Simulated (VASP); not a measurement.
# BaH4 (R-3m) in VASP: settings compared

The runs below take BaH4 through relaxation of cell and atoms, with PBE+D4, PBE+TS, PBE+TS-HI, PBE+MBD-FI.

All numbers are computed with VASP 6.6.1; they aren't measurements. Logs are shortened: lines on timing, memory, paths and dates and some standing lists are left out, and cuts for length are marked.

## (1) The crystal as given

Symmetry: R-3m, No. 166, trigonal system. The conventional cell has a = 4.582 Å, b = 4.582 Å, c = 10.609 Å, α = 90.00°, β = 90.00°, γ = 120.00°. Around Ba (site symmetry -3m) lie 14 H at 2.75 to 2.98 Å. H (site symmetry 3m) is surrounded by 1 H at 2.17 Å. H (site symmetry 3m) is surrounded by 1 H at 0.77 Å.

The cell was built by a generator and needn't be a form met in nature.

## (2) Relaxation of cell and atoms, PBE+D4

Input file INCAR:

```
PREC = Accurate ; ENCUT = 600
EDIFF = 1E-6 ; ISMEAR = -1
SIGMA = 0.05 ; LREAL = False
LASPH = True ; NELM = 80
ALGO = Normal ; ISIF = 3
LWAVE = False ; LCHARG = False
GGA = PE ; IVDW = 13
IBRION = 2 ; NSW = 60
EDIFFG = -0.01
```

Input file KPOINTS:

```
Automatic mesh
0
Gamma
  5 5 5
```

Input file POSCAR:

```
BaH4
1.0
    2.2908200000      1.3226000000      3.5362500000
   -2.2908200000      1.3226000000      3.5362500000
    0.0000000000     -2.6452100000      3.5362500000
Ba H
1 4
Direct
    0.0000000000      0.0000000000      0.0000000000
    0.7408700000      0.7408700000      0.7408700000
    0.2591300000      0.2591300000      0.2591300000
    0.4636900000      0.4636900000      0.4636900000
    0.5363100000      0.5363100000      0.5363100000
```

Potentials or basis: VASP PAW PBE potentials, release 64 (Ba_sv, H).

The run is started by

```bash
$ cat potpaw_PBE.64/Ba_sv/POTCAR potpaw_PBE.64/H/POTCAR > POTCAR
$ mpirun -np 1 vasp_std > vasp.out
```

OUTCAR:

```text
PREC = Accurate
   ENCUT = 600
   EDIFF = 1E-6
   ISMEAR = -1
   LREAL = False
   LASPH = True
   NELM = 80
   ISIF = 3
   GGA = PE
   IVDW = 13
   IBRION = 2
   NSW = 60
   EDIFFG = -0.01

 ion  position               nearest neighbor table
   1  0.000  0.000  0.000-   2 2.75   3 2.75   2 2.76   3 2.76   2 2.76   2 2.76   3 2.76   3 2.76

   2  0.741  0.741  0.741-   1 2.75   1 2.76   1 2.76   1 2.76
   3  0.259  0.259  0.259-   1 2.75   1 2.76   1 2.76   1 2.76
   4  0.464  0.464  0.464-   5 0.77
   5  0.536  0.536  0.536-   4 0.77

  LATTYP: Found a trigonal (rhomboedric) cell.
 ALAT       =     4.4161285188
 COS(alpha) =     0.4618188031

  Lattice vectors:

 A1 = (   2.2908200000,   1.3226000000,   3.5362500000)
 A2 = (  -2.2908200000,   1.3226000000,   3.5362500000)
 A3 = (   0.0000000000,  -2.6452100000,   3.5362500000)

Analysis of symmetry for initial positions (statically):
=====================================================================
 Subroutine PRICEL returns:
 Original cell was already a primitive cell.

 Routine SETGRP: Setting up the symmetry group for a
 trigonal (rhombohedral) supercell.

 Subroutine GETGRP returns: Found 12 space group operations
 (whereof 12 operations were pure point group operations)
 out of a pool of 12 trial point group operations.

The static configuration has the point symmetry D_3d.

Analysis of symmetry for dynamics (positions and initial velocities):
=====================================================================
 Subroutine PRICEL returns:
 Original cell was already a primitive cell.

 Routine SETGRP: Setting up the symmetry group for a
 trigonal (rhombohedral) supercell.

 Subroutine GETGRP returns: Found 12 space group operations
 (whereof 12 operations were pure point group operations)
 out of a pool of 12 trial point group operations.

The dynamic configuration has the point symmetry D_3d.

 Subroutine INISYM returns: Found 12 space group operations
 (whereof 12 operations are pure point group operations),
 and found     1 'primitive' translations

----------------------------------------------------------------------------------------

                                     Primitive cell

  volume of cell :      64.2858

  direct lattice vectors                    reciprocal lattice vectors
     2.290820000  1.322600000  3.536250000     0.218262456  0.126014098  0.094261931
    -2.290820000  1.322600000  3.536250000    -0.218262456  0.126014098  0.094261931
     0.000000000 -2.645210000  3.536250000     0.000000000 -0.252028197  0.094261575

  length of vectors
     4.416128519  4.416128519  4.416129528     0.269078733  0.269078733  0.269078904

  position of ions in fractional coordinates (direct lattice)
     0.000000000  0.000000000  0.000000000
     0.740870000  0.740870000  0.740870000
     0.259130000  0.259130000  0.259130000
     0.463690000  0.463690000  0.463690000
     0.536310000  0.536310000  0.536310000

  ion indices of the primitive-cell ions
   primitive index   ion index
                 1           1
                 2           2
                 3           3
                 4           4
                 5           5

----------------------------------------------------------------------------------------

 KPOINTS: Automatic mesh

Automatic generation of k-mesh.
 Grid dimensions read from file:
 generate k-points for:    5    5    5

 Generating k-lattice:

  Cartesian coordinates                     Fractional coordinates (reciprocal lattice)
     0.043652491  0.025202820  0.018852386     0.200000000  0.000000000  0.000000000
    -0.043652491  0.025202820  0.018852386     0.000000000  0.200000000  0.000000000
     0.000000000 -0.050405639  0.018852315     0.000000000  0.000000000  0.200000000

  Length of vectors
     0.053815747  0.053815747  0.053815781

  Shift w.r.t. Gamma in fractional coordinates (k-lattice)
     0.000000000  0.000000000  0.000000000

 Subroutine IBZKPT returns following result:
 ===========================================

 Found     19 irreducible k-points:

 Following reciprocal coordinates:
            Coordinates               Weight
  0.000000  0.000000  0.000000      1.000000
  0.200000  0.000000  0.000000      6.000000
  0.400000 -0.000000 -0.000000      6.000000
  0.200000  0.200000  0.000000      6.000000
  0.400000  0.200000 -0.000000     12.000000
 -0.400000  0.200000  0.000000     12.000000
[... 11 lines left out ...]
  0.400000  0.400000  0.400000      2.000000
 -0.400000  0.400000  0.400000      6.000000
   k-points           NKPTS =     19   k-points in BZ     NKDIM =     19   number of bands    NBANDS=     11
   number of dos      NEDOS =    301   number of ions     NIONS =      5
   total plane-waves  NPLWV =  46656
   dimension x,y,z NGX =    36 NGY =   36 NGZ =   36
   dimension x,y,z NGXF=    72 NGYF=   72 NGZF=   72
   ions per type =               1   4
   NGX,Y,Z   is equivalent  to a cutoff of  13.55, 13.55, 13.55 a.u.
   NGXF,Y,Z  is equivalent  to a cutoff of  27.10, 27.10, 27.10 a.u.
 SYSTEM =  unknown system
   PREC   = accura    normal or accurate (medium, high low for compatibility)
   ISTART =      0    job   : 0-new  1-cont  2-samecut
   ICHARG =      2    charge: 1-file 2-atom 10-const
   ISPIN  =      1    spin polarized calculation?
   LNONCOLLINEAR =      F non collinear calculations
   LSORBIT =      F    spin-orbit coupling
   LASPH  =      T    aspherical Exc in radial PAW
   ENCUT  =  600.0 eV  44.10 Ry    6.64 a.u.   8.82  8.82  8.82*2*pi/ulx,y,z
   NELM   =     80;   NELMIN=  2; NELMDL= -5     # of ELM steps
   EDIFF  = 0.1E-05   stopping-criterion for ELM
   LREAL  =      F    real-space projection
   EDIFFG = -.1E-01   stopping-criterion for IOM
   NSW    =     60    number of steps for IOM
   IBRION =      2    ionic relax: 0-MD 1-quasi-New 2-CG
   NFREE  =      1    steps in history (QN), initial steepest desc. (CG)
   ISIF   =      3    stress and relaxation
   ISYM   =      2    0-nonsym 1-usesym 2-fastsym
   POTIM  = 0.5000    time-step for ionic-motion
   TEBEG  =    0.0;   TEEND  =   0.0 temperature during run
   PSTRESS=    0.0 pullay stress
   NELECT =      14.0000    total number of electrons
   NUPDOWN=      -1.0000    fix difference up-down
   EMIN   =  10.00;   EMAX   =-10.00  energy-range for DOS
   EFERMI =   0.00;   METHOD = LEGACY
   ISMEAR =    -1;   SIGMA  =   0.05  broadening in eV -4-tet -1-fermi 0-gaus
   EFERMI_NEDOS =   21; number of points for ismear=-14 and -15
   IALGO  =     38    algorithm
   IMIX   =      4    mixing-type and parameters
     AMIX     =   0.40;   BMIX     =  1.00
     AMIX_MAG =   1.60;   BMIX_MAG =  1.00
  volume/ion in A,a.u.               =      12.86        86.76
  Fermi-wavevector in a.u.,A,eV,Ry     =   0.984946  1.861279 13.199275  0.970119
  Thomas-Fermi vector in A             =   2.116217
   LORBIT       =      0    0 simple, 1 ext, 2 COOP (PROOUT), +10 PAW based schemes
   GGA     = PE    functional components
   LHFCALC =     F    Hartree Fock is set to
   AEXX    =    0.0000 exact exchange contribution
   IVDW    =    13    specifies the selected vdW correction
   LEPSILON=     F    determine dielectric tensor
   LRPA    =     F    only Hartree local field effects (RPA)
 conjugate gradient relaxation of ions
 non-spin polarized calculation
  energy-cutoff  :      600.00
  volume of cell :       64.29
 maximum number of plane-waves:      2156
   NGX = 17   NGY = 17   NGZ = 17

--------------------------------------- Ionic step        1  -------------------------------------------

 number of electron      14.0000000 magnetization

 Free energy of the ion-electron system (eV)
  ---------------------------------------------------
  ext. energy  EPLUGINS =         0.00000000
  ---------------------------------------------------
  free energy    TOTEN  =       -16.78818569 eV

  energy without entropy =      -16.78818569  energy(sigma->0) =      -16.78818569

------------------------ aborting loop because EDIFF is reached ----------------------------------------

  DFT-D4 for vdW energy calculation

  Edisp (eV):   -0.58164

  FORCE on cell =-STRESS in cart. coord.  units (eV):
  Direction    XX          YY          ZZ          XY          YZ          ZX
  --------------------------------------------------------------------------------------
  -------------------------------------------------------------------------------------
  Total      -0.32846    -0.32846    -0.33369     0.00000     0.00000     0.00000
  in kB      -8.18610    -8.18607    -8.31649     0.00000     0.00001     0.00000
  external pressure =       -8.23 kB  Pullay stress =        0.00 kB
[... 153 lines left out ...]
  energy  without entropy=      -17.3744881600  energy(sigma->0) =      -17.37448816

--------------------------------------- Ionic step        5  -------------------------------------------

 number of electron      13.9999999 magnetization

 Free energy of the ion-electron system (eV)
  ---------------------------------------------------
  ext. energy  EPLUGINS =         0.00000000
  ---------------------------------------------------
  free energy    TOTEN  =       -16.77794642 eV

  energy without entropy =      -16.77794642  energy(sigma->0) =      -16.77794642

 E-fermi :   1.6660     XC(G=0):  -8.5348

 val. band max:        0.6384444692   @ k =   0.0000   0.0000   0.0000
 cond. band min:       3.2148218053   @ k =   0.4000  -0.0000  -0.0000
 fundamental gap:      2.5763773361
 Fermi energy:         1.6659842160

 k-point     1 :       0.0000    0.0000    0.0000
  band No.  band energies     occupation
      1     -26.0985      2.00000
      2     -11.0883      2.00000
      3     -11.0883      2.00000
      4     -11.0604      2.00000
      5      -7.0934      2.00000
      6      -0.9566      2.00000
      7       0.6384      2.00000
      8       3.8053      0.00000
      9       3.8053      0.00000
     10       4.2445      0.00000
     11       5.8373      0.00000
[... 286 lines left out ...]
  FREE ENERGIE OF THE ION-ELECTRON SYSTEM (eV)
  ---------------------------------------------------
  free  energy   TOTEN  =       -17.3745076878 eV

  energy  without entropy=      -17.3745076878  energy(sigma->0) =      -17.37450769

 reached required accuracy - stopping structural energy minimisation
```

Run time: 48 s. Hardware: 1 thread of Intel Xeon Platinum 8488C (Sapphire Rapids), shared host; peak memory 0.21 GiB.

Results:

```
Free energy                            : -17.3745 eV
Relaxed volume                         : 12.50 Å³/atom
Relaxed cell                           : a = 4.376 Å, b = 4.376 Å, c = 4.376 Å, α = 62.47°, β = 62.47°, γ = 62.47°
Space group after relaxing (to 0.05 Å) : R-3m (No. 166)
Energy gained by relaxing              : 0.9 meV/atom
Ionic steps                            : 5
Pressure after relaxing                : 0.0 GPa
Largest force after relaxing           : 0.005 eV/Å
Band gap on the k mesh                 : 2.58 eV, indirect (least direct gap 3.06 eV)
Dispersion energy per atom             : -0.119 eV
```

Forces on the atoms (eV/Å):
```
Ba   0.000  0.000  0.000
H    0.000  0.000 -0.005
H    0.000  0.000  0.005
H    0.000  0.000 -0.003
H    0.000  0.000  0.003
```

Step by step:
| step | energy change (eV) | largest force (eV/Å) | pressure (GPa) | volume (Å³) |
| --- | --- | --- | --- | --- |
| 1 | 0.0000 | 0.0060 | -0.82 | 64.29 |
| 2 | -0.0025 | 0.0869 | -0.49 | 63.67 |
| 3 | -0.0037 | 0.2088 | -0.05 | 62.90 |
| 4 | -0.0047 | 0.0302 | -0.01 | 62.57 |
| 5 | -0.0047 | 0.0051 | 0.00 | 62.52 |

Final structure:
```cif
data_structure
_symmetry_space_group_name_H-M 'P 1'
_symmetry_Int_Tables_number 1
_cell_length_a 4.3761
_cell_length_b 4.3761
_cell_length_c 4.3761
_cell_angle_alpha 62.471
_cell_angle_beta 62.471
_cell_angle_gamma 62.471
_cell_volume 62.52
loop_
_atom_site_label
_atom_site_type_symbol
_atom_site_fract_x
_atom_site_fract_y
_atom_site_fract_z
_atom_site_occupancy
Ba1 Ba 0.00000 0.00000 0.00000 1
H1 H 0.74093 0.74093 0.74093 1
H2 H 0.25907 0.25907 0.25907 1
H3 H 0.46335 0.46335 0.46335 1
H4 H 0.53665 0.53665 0.53665 1
```

Caveat: spin-orbit coupling is left out, which moves the levels of the heavy elements; an odd mesh through Γ misses points on the zone boundary, where band edges often lie.

## (3) Relaxation of cell and atoms, PBE+TS

INCAR, as its differences from that of step 2:

```diff
@@ -6,3 +6,3 @@
 LWAVE = False ; LCHARG = False
-GGA = PE ; IVDW = 13
+GGA = PE ; IVDW = 2
 IBRION = 2 ; NSW = 60
```

KPOINTS is that of step 2.

POSCAR is that of step 2.

Potentials or basis: VASP PAW PBE potentials, release 64 (Ba_sv, H).

The run is started by

```bash
$ cat potpaw_PBE.64/Ba_sv/POTCAR potpaw_PBE.64/H/POTCAR > POTCAR
$ mpirun -np 1 vasp_std > vasp.out
```

Run time: 2.7 min. Hardware: 1 thread of Intel Xeon Platinum 8488C (Sapphire Rapids), shared host; peak memory 0.21 GiB.

Results (log left out):

```yaml
Free_energy: -18.3667 eV
Relaxed_volume: 13.42 Å³/atom
Relaxed_cell: a = 4.499 Å, b = 4.499 Å, c = 4.499 Å, α = 61.89°, β = 61.89°, γ = 61.89°
Space_group_after_relaxing_to_0.05_Å: R-3m (No. 166)
Energy_gained_by_relaxing: 2.9 meV/atom
Ionic_steps: 25
Pressure_after_relaxing: 0.0 GPa
Largest_force_after_relaxing: 0.010 eV/Å
Band_gap_on_the_k_mesh: 2.54 eV, indirect (least direct gap 3.12 eV)
Hirshfeld_charges: Ba +0.35; H -0.19, +0.01 e
Dispersion_energy_per_atom: -0.316 eV
```

Forces in eV/Å, atoms in the order of the input:
```
Ba   0.000  0.000  0.000
H    0.000  0.000  0.005
H    0.000  0.000 -0.005
H    0.000  0.000  0.010
H    0.000  0.000 -0.010
```

The path:
```csv
step,energy change (eV),largest force (eV/Å),pressure (GPa),volume (Å³)
1,0.0000,0.0094,1.43,64.29
2,-0.0076,0.1713,0.72,65.36
3,-0.0096,0.2733,0.27,65.98
4,-0.0101,0.3219,0.09,66.29
5,-0.0132,0.0476,0.02,66.95
6,-0.0132,0.0246,0.02,66.91
7,-0.0132,0.0135,0.02,66.88
8,-0.0135,0.0141,-0.02,66.96
9,-0.0141,0.0160,-0.10,67.18
10,-0.0138,0.0504,-0.29,67.62
11,-0.0142,0.0232,-0.16,67.30
12,-0.0143,0.0505,-0.04,67.21
13,-0.0143,0.0409,-0.06,67.22
14,-0.0144,0.0166,-0.02,67.14
15,-0.0144,0.0134,0.00,67.09
16,-0.0144,0.0133,-0.01,67.08
17,-0.0143,0.0130,-0.01,67.08
18,-0.0143,0.0129,0.01,67.06
19,-0.0144,0.0134,0.03,67.07
20,-0.0144,0.0124,0.00,67.09
21,-0.0144,0.0180,-0.01,67.11
22,-0.0144,0.0103,-0.02,67.11
23,-0.0144,0.0143,-0.04,67.12
24,-0.0144,0.0131,-0.03,67.12
25,-0.0144,0.0095,-0.03,67.11
```

Final structure:
```
Ba H
1.0
     2.31337    1.33562    3.61994
    -2.31337    1.33562    3.61994
     0.00000   -2.67124    3.61994
Ba H
1 4
Direct
  0.00000 0.00000 0.00000
  0.74166 0.74166 0.74166
  0.25834 0.25834 0.25834
  0.46461 0.46461 0.46461
  0.53539 0.53539 0.53539
```

Levels at points of the mesh, in eV from the valence-band top:
| k point | band 5 | band 6 | band 7 | band 8 | band 9 | band 10 |
| --- | --- | --- | --- | --- | --- | --- |
| (0.00, 0.00, 0.00) | -7.58 | -1.70 | 0.00 | 3.16 | 3.16 | 3.45 |

Caveat: spin-orbit coupling is left out, which moves the levels of the heavy elements; an odd mesh through Γ misses points on the zone boundary, where band edges often lie.

[end of part 1 of 2]
